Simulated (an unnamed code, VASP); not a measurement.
Two plane-wave programs on CsH

The input INCAR:

```
PREC = Accurate
ENCUT = 520
EDIFF = 1E-6
ISMEAR = 0
SIGMA = 0.01
LREAL = F
LASPH = T
NELM = 80
ALGO = Fast
ISIF = 2
LWAVE = F
LCHARG = F
GGA = PE
NBANDS = 12
```

Contents of KPOINTS:

```
Automatic mesh
0
Gamma
  4 4 4
```

POSCAR

```
CsH
1.0
    3.8130899022      0.0000000000      0.0000000000
    0.0000000000      3.8130899022      0.0000000000
    0.0000000000      0.0000000000      3.8130899022
Cs H
1 1
Direct
    0.0000000000      0.0000000000      0.0000000000
    0.5000000000      0.5000000000      0.5000000000
```

Input for the unnamed code:

```yaml
crystal:
  lattice:
    - [3.8130899022, 0.0, 0.0]
    - [0.0, 3.8130899022, 0.0]
    - [0.0, 0.0, 3.8130899022]
  atoms:
    - { symbol: Cs, position: [0.0, 0.0, 0.0] }
    - { symbol: H, position: [0.5, 0.5, 0.5] }
kpoints:
  mp_grid: { grid: [4, 4, 4] }
hamiltonian:
  xc: pbe
scf:
  occupations: { method: fixed }
  n_extra_bands: 4
output:
  forces: true
  stress: true
  eigenvalues: true
```

The cell was built by a generator and needn't be a form met in nature.

Alike in both runs: task single point; functional PBE; k mesh 4 × 4 × 4; no spin polarisation.

```csv
,VASP,unnamed code
version,VASP 6.6.1,unnamed code
potentials or method,"VASP PAW PBE potentials, release 64 (Cs_sv, H)","plane waves, PAW"
plane-wave cutoff (eV),520,420
occupations,"gaussian, width 0.01 eV",fixed
valence electrons in the cell,10,10
```

```tsv
	VASP	unnamed code	unnamed code less VASP
gap on the k mesh at the Fermi level (eV)	2.64	2.68	+0.039
pressure (GPa)	0.5	0.4	-0.06
```

Caveats: spin-orbit coupling is left out, which moves the levels of the heavy elements. A k mesh can miss the band edges. As with any semilocal functional, this PBE gap is likely too small.

Run times:

|  | unnamed code | VASP |
| --- | --- | --- |
| wall time | 1.1 s | not given |
| run on | 4 threads | 1 core |
| processor | not recorded | Intel Xeon Platinum 8375C (Ice Lake) |
| launch command | `dft run input.yaml --threads 4 --pin off --max-ram 3686MiB --backend cpu --events-out ev --progress --plain --runs-dir out` | `mpirun -np 1 vasp_std > vasp.out` |

Each run was timed once on a shared host, so it is rough. A time includes anything else that the run computed. The unnamed code was a development build.
